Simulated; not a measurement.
Isolated molecules relaxed with PBE0-D4/def2-TZVP; ΔE leaves out vibrations. CCSD(T)/CBS is the MP2 limit (def2-TZVPP, def2-QZVPP) plus CCSD(T) − MP2 in def2-TZVPP, frozen cores. This one scheme is used for every species. DFT in def2-TZVPP. def2 core potentials past Kr. For Te outer-core shells are correlated without core-valence functions, which leaves a few kJ/mol of doubt a bond. Scalar relativity is left out up to krypton. One conformer a species, not always the lowest.

`[NH2][Zn][CH2][TeH]` + trifluoromethane → `FC(F)(F)[TeH]` + `[CH3][Zn][NH2]`  (formal exchange of groups at a Te–C bond)

`[NH2][Zn][CH2][TeH]`:

Cartesian coordinates in Å:
```
N -2.379 1.054 -0.174
Zn -0.767 0.286 0.148
C 0.921 -0.616 0.408
Te 2.043 -0.633 -1.418
H -3.093 1.018 0.538
H -2.409 1.963 -0.611
H 0.766 -1.650 0.719
H 1.513 -0.094 1.159
H 3.406 -1.328 -0.768
```

`FC(F)F`:

Z-matrix (Å, degrees):
```
C
F 1 1.331
F 1 1.331 2 108.5
F 1 1.331 2 108.5 3 -117.7
H 1 1.093 2 110.4 3 121.1
```

`FC(F)(F)[TeH]`:

Z-matrix (Å, degrees):
```
C
F 1 1.332
F 1 1.336 2 108.0
F 1 1.332 2 107.3 3 -116.1
Te 1 2.174 2 112.6 3 119.5
H 5 1.656 1 90.4 2 60.6
```

`[CH3][Zn][NH2]`:

Cartesian coordinates in Å:
```
C 1.040 -1.208 0.329
Zn -0.203 0.206 -0.082
N -1.428 1.467 -0.558
H 0.529 -2.038 0.824
H 1.834 -0.856 0.991
H 1.502 -1.596 -0.582
H -1.115 2.312 -1.013
H -2.160 1.712 0.092
```

(1) Is it downhill or uphill in electronic energy at CCSD(T)/CBS, and by how much? (Best estimate.)

(2) What do these levels give: PBE-D4, revPBE-D4, B97M-V, r2SCAN0, BHLYP, CAM-B3LYP, LC-ωPBE, RPA@PBE/def2-TZVPP, HF/def2-TZVPP, MP2/def2-TZVPP, SCS-MP2/def2-TZVPP, CCSD/CBS(def2)? (Best estimate.)

Largest T1 diagnostic among the species: 0.014.

Answers

(1) The calculation gave: Uphill: ΔE = +35.3 kJ/mol.

(2) The calculation gave: PBE-D4 18.6, revPBE-D4 18.4, B97M-V 21.3, r2SCAN0 28.3, BHLYP 32.2, CAM-B3LYP 22.8, LC-ωPBE 27.1, RPA@PBE/def2-TZVPP 36.3, HF/def2-TZVPP 47.6, MP2/def2-TZVPP 41.8, SCS-MP2/def2-TZVPP 41.0, CCSD/CBS(def2) 37.0 kJ/mol.

From r2SCAN to r2SCAN0 (25 % exact exchange), in def2-TZVPP and without D4, ΔE moves by +8.4 kJ/mol. Leaving LDA and LC-ωPBE aside and taking each functional with its dispersion term where it has one, the values, not all of them listed here, spread over 21.6 kJ/mol, from BLYP-D4 to PBE-QIDH. LDA lies −4.1 kJ/mol from PBE without D4.

Wall-clock times of runs on species here (5 to 9 atoms): revPBE-D4/def2-TZVPP single point (4 runs), 0.6 to 2 s each; PBE-D4/def2-TZVPP single point (4 runs), 0.65 to 2.4 s each; BLYP-D4/def2-TZVPP single point (4 runs), 0.6 to 2.8 s each; MP2/def2-QZVPP single point, 5.5 s; CCSD(T)/def2-TZVPP single point (2 runs), 4.3 to 42 s each; CCSD(T)/def2-QZVPP single point, 44 s. They ran on 4 threads of Arm Neoverse V2 (where recorded). Some hosts were shared with other jobs. The program was a development build.
